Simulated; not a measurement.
Zr2InN: from a trial structure to a relaxed crystal

The calculation used an electronic-structure code, DFT PBE, scalar-relativistic, plane waves, PAW. Cutoff 420 eV, Γ-centred k mesh, Gaussian smearing, no spin polarisation in the final step.

Zr2InN was placed on the sites of a reported KCuC2 cell (P4_2/mmc, No. 131), with In in place of K, N in place of Cu, Zr in place of C, at a guessed volume.

```xyz
8
Lattice="4.7172 0.0000 0.0000 0.0000 4.7172 0.0000 0.0000 0.0000 7.3093" Properties=species:S:1:pos:R:3 pbc="T T T"
Zr    0.5769    2.3586    3.6547
Zr    2.3586    0.5769    0.0000
Zr    4.1403    2.3586    3.6547
Zr    2.3586    4.1403    0.0000
In    0.0000    0.0000    1.8273
In    0.0000    0.0000    5.4820
N     2.3586    2.3586    0.0000
N     2.3586    2.3586    3.6547
```

Steps on the 4×4×4 mesh (8 atoms). 12 of 16 steps are shown, and the free energy counts from the last. Trial steps that were taken back and renewals of the plane-wave basis can be among the rows.

```csv
step,ΔF (meV/atom),V (Å³/atom),P (GPa),largest force component (eV/Å)
1,29486.3,20.33,374.38,469.394
2,7020.6,20.69,133.16,75.060
4,2400.2,24.70,53.04,24.529
5,1158.7,26.65,28.60,10.014
6,546.3,27.92,13.09,3.166
8,210.1,27.54,1.44,0.208
9,170.3,26.48,0.29,0.066
11,164.6,25.99,-0.19,0.169
12,164.4,25.96,0.00,0.002
13,29.1,25.96,4.64,0.036
15,1.2,27.06,0.00,0.011
16,0.0,27.06,0.02,0.010
```

A final relaxation ran on a 6×6×8 mesh. The relaxed crystal, P4_2/mmc (No. 131):

```
Zr In N
1.0
     6.19655    0.00000    0.00000
     0.00000    6.19655    0.00000
     0.00000    0.00000    5.63546
Zr In N
4 2 2
Cartesian
  1.2370 3.0983 2.8177
  3.0983 1.2370 0.0000
  4.9595 3.0983 2.8177
  3.0983 4.9595 0.0000
  0.0000 0.0000 1.4089
  0.0000 0.0000 4.2266
  3.0983 3.0983 0.0000
  3.0983 3.0983 2.8177
```

```json
{
  "Volume per atom": "27.05 Å³",
  "Density": "4.78 g/cm³",
  "Energy over the elements": "0.58 eV/atom",
  "Gap on the 6×6×8 mesh": "0 eV (a metal)"
}
```

Energies over the elements count from the elements' standard structures at the same level (N₂ as a molecule), with no empirical corrections.

The final run used a 6×6×8 mesh on its 8-atom cell and 0.10 eV smearing. The k mesh leaves about 4 meV/atom of noise in metals.

A structure relaxed within its symmetry needn't be a true minimum.

Cost: 3 runs of about 7.3 core-minutes in all, on Arm Neoverse V1 (shared hosts).